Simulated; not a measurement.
Level of theory: DFT PBE, scalar-relativistic, plane waves, PAW. All cells share a 420 eV cutoff and Γ-centred k meshes spaced about 0.3 Å⁻¹ or finer (0.25 for metals, 2π included). No spin polarisation.

This relaxed Li2GeN cell comes from a structure search over trial cells.

```
Li Ge N
1.0
     1.69484   -5.79813    0.00000
     1.69484    5.79813    0.00000
     0.00000    0.00000    5.28147
Li Ge N
4 2 2
Direct
  0.81837 0.18163 0.98738
  0.18163 0.81837 0.48738
  0.18163 0.81837 0.01262
  0.81837 0.18163 0.51262
  0.53120 0.46880 0.25000
  0.46880 0.53120 0.75000
  0.68929 0.31071 0.25000
  0.31071 0.68929 0.75000
```

Wave vectors count in units of this cell's reciprocal vectors.

Problem. Is this structure dynamically stable, and if not, what does it turn into?

Solution. No. The phonons on a 2×2×1 q mesh of the computed 8-atom cell go imaginary, to 36i cm⁻¹ at q = (-0.50, -0.50, 0.00). (Phonon run: 10×10×6 k mesh, Gaussian smearing of 0.10 eV.) With atoms moved at random and symmetry off, it falls by 16 meV/atom into P2_1/m (No. 11). Conventional cell: a = 3.393 Å, b = 5.067 Å, c = 5.881 Å, β = 91.0°. Li has 3 N at 2.04–2.08 Å and 3 Li at 2.32–2.41 Å; around Ge lies 1 N at 1.83 Å; around N lie 1 Ge at 1.83 Å and 6 Li at 2.04–2.08 Å.

```yaml
crystal:
  lattice:
    - [3.39275, 0.00000, 0.00000]
    - [0.00000, 5.06721, 0.00000]
    - [-0.09823, 0.00000, 5.88018]
  atoms:
    - { symbol: Li, position: [0.74616, 0.01179, 0.36524] }
    - { symbol: Li, position: [0.25384, 0.51179, 0.63476] }
    - { symbol: Li, position: [0.25384, 0.98821, 0.63476] }
    - { symbol: Li, position: [0.74616, 0.48821, 0.36524] }
    - { symbol: Ge, position: [0.76441, 0.75000, 0.94080] }
    - { symbol: Ge, position: [0.23559, 0.25000, 0.05920] }
    - { symbol: N, position: [0.75295, 0.75000, 0.62977] }
    - { symbol: N, position: [0.24705, 0.25000, 0.37023] }
```

Phonons of metals hang on the k mesh and the smearing.

Wall time of the runs, where recorded: PBE cell relaxation (2 runs, 8 atoms), 2.3 to 2.5 min each on one thread; PBE phonon run, 11 min on 3 threads. They ran on AMD EPYC 7R32 (Zen 2). Launch command of the longest: `dft run input.yaml --threads 3 --pin off --max-ram 7680MiB --backend cpu --events-out ev --progress --plain --runs-dir out`. Each time covers all that its run computed. The hosts were shared with other jobs. The program was a development build.
